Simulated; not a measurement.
All numbers below come from an electronic-structure code, DFT PBE, scalar-relativistic, plane waves, PAW. Each cell gets a short relaxation within its symmetry: 420 eV, a coarse mesh through Γ, smearing of 0.2 eV, at most 16 steps to 0.08 eV/Å and 0.8 GPa. No spin polarisation. Energies are free energies per atom, good to about 0.1 eV/atom between metallic cells, end volumes are rough, and groups of ends are read at 0.1 Å.

Two trial cells of Ba3InBP2, not yet relaxed:

Cell 1.

```
Ba In B P
1.0
     4.54633    0.00000    0.00000
     0.82447    5.67899    0.00000
     1.53988    1.51907    6.96528
Ba In B P
3 1 1 2
Direct
  0.01350 0.41577 0.70058
  0.98650 0.58423 0.29942
  0.50000 0.00000 0.00000
  0.50000 0.50000 0.50000
  0.00000 0.00000 0.50000
  0.00000 0.50000 0.00000
  0.50000 0.00000 0.50000
```

Cell 2.

```
Ba In B P
1.0
     3.33656    1.92636    4.76269
    -3.33656    1.92636    4.76269
     0.00000   -3.85272    4.76269
Ba In B P
3 1 1 2
Direct
  0.00000 0.00000 0.50000
  0.50000 0.00000 0.00000
  0.00000 0.50000 0.00000
  0.00000 0.00000 0.00000
  0.50000 0.50000 0.50000
  0.38268 0.38268 0.38268
  0.61732 0.61732 0.61732
```

Question: Compare their energies before and after the relaxation.

Answer: As given, cell 2 is lower by 1.35 eV/atom. Relaxed, cell 2 is lower by 0.37 eV/atom, so the order holds. Cell 1 goes from P-1 at 25.7 Å³/atom to P-1 at 36.9 Å³/atom and gains 1.38 eV/atom. Cell 2 goes from R-3m at 26.2 Å³/atom to R-3m at 39.8 Å³/atom and gains 0.40 eV/atom. The closest pair in cell 1 goes from B–P at 2.27 Å to B–P at 2.58 Å. The closest pair in cell 2 goes from B–P at 1.68 Å to B–P at 1.79 Å. At the end: the shortest distance is 2.58 Å (B–P) in cell 1 and 1.79 Å (B–P) in cell 2. The lowest end among all the guesses of this search lies 0.17 eV/atom under the better of the two.

Timing: of two of the runs behind this (PBE cell relaxation; inputs of 7 atoms), the shorter took 36 s of wall time and the longer 2.4 min, on one thread of Intel Xeon 6975P-C (Granite Rapids). Launch command: `dft run input.yaml --threads 1 --pin off --max-ram 2560MiB --backend cpu --events-out ev --progress --plain --runs-dir out`. The hosts were shared with other jobs. The program was a development build.
